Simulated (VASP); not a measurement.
Set up this calculation in VASP 6.6.1, as the native input.

- Task: work function
- Functional: PBEsol
- Potentials or basis: VASP PAW PBE potentials, release 64 (F, Ca_sv)
- Cutoff: 520 eV
- k mesh: 8 × 8 × 1
- Occupations: gaussian, width 0.03 eV
- Spin: no spin polarisation
- Dipole correction: yes
- Further INCAR settings: ALGO = Normal; EDIFF = 1e-06

The structure of CaF2 lies in POSCAR:

```
CaF2                                    
1.0
    3.8367331600      0.0000000000      0.0000000000
   -1.9183665800      3.3227083400      0.0000000000
    0.0000000000      0.0000000000     28.0970845600
  F               Ca            
    10     5
Direct
     0.0000000000000000    0.0000000000000000    0.2487796769644808
     0.3333330000000032    0.6666669999999968    0.3052974674658912
     0.6666669999999968    0.3333330000000032    0.3602511114019150
     0.0000000000000000    0.0000000000000000    0.4163047103450270
     0.3333330000000032    0.6666669999999968    0.4721135961986293
     0.6666669999999968    0.3333330000000032    0.5278864038013708
     1.0000000000000000    0.0000000000000000    0.5836952896549729
     0.3333330000000032    0.6666669999999968    0.6397524485980882
     0.6666669999999968    0.3333330000000032    0.6947025325341090
     1.0000000000000000    1.0000000000000000    0.7512203230355190
     0.6666669999999968    0.3333330000000032    0.2771862660736820
     0.3333330000000032    0.6666669999999968    0.3883993455906227
     0.0000000000000000    0.0000000000000000    0.5000000000000000
     0.6666669999999968    0.3333330000000032    0.6116042244093814
     0.3333330000000032    0.6666669999999968    0.7228137339263180
```

The cell was built by a generator and needn't be a form met in nature.

One way to write it, as run:

INCAR

```
PREC     = Accurate       # precision mode
ENCUT    = 520            # plane-wave cutoff, eV
EDIFF    = 1E-6           # SCF threshold, eV
ISMEAR   = 0              # smearing method
SIGMA    = 0.03           # smearing width, eV
LREAL    = F              # projectors in reciprocal space
LASPH    = T              # aspherical terms in the spheres
NELM     = 100            # most SCF steps
ALGO     = Normal         # electronic algorithm
ISIF     = 2              # what is computed and relaxed
LWAVE    = F              # write WAVECAR
LCHARG   = T              # write CHGCAR
LDIPOL   = T            
IDIPOL   = 3            
DIPOL    = 0.5 0.5 0.500
GGA      = PS             # functional
LVHAR    = T            
LVACPOTAV= T            
KPAR     = 4
```

KPOINTS

```
regular mesh
0
Gamma
  8 8 1
```

Potentials or basis: VASP PAW PBE potentials, release 64 (F, Ca_sv).

Launch:

```console
$ cat potpaw_PBE.64/F/POTCAR potpaw_PBE.64/Ca_sv/POTCAR > POTCAR
$ mpirun -np 4 vasp_std > vasp.out
```

Results of the run:

```
Largest force                          : 0.007 eV/Å
Band gap on the k mesh                 : 6.84 eV, indirect (least direct gap 7.05 eV)
Ionisation potential of the upper face : 8.09 eV
```

Caveat: the PAW data sets were made with another functional, which shifts forces and pressure a little.

Wall time 4.4 min on 4 MPI ranks on Intel(R) Xeon(R) Platinum 8259CL CPU @ 2.50GHz (Skylake/Cascade Lake), with other jobs on the host, peak memory 0.54 GiB a rank.
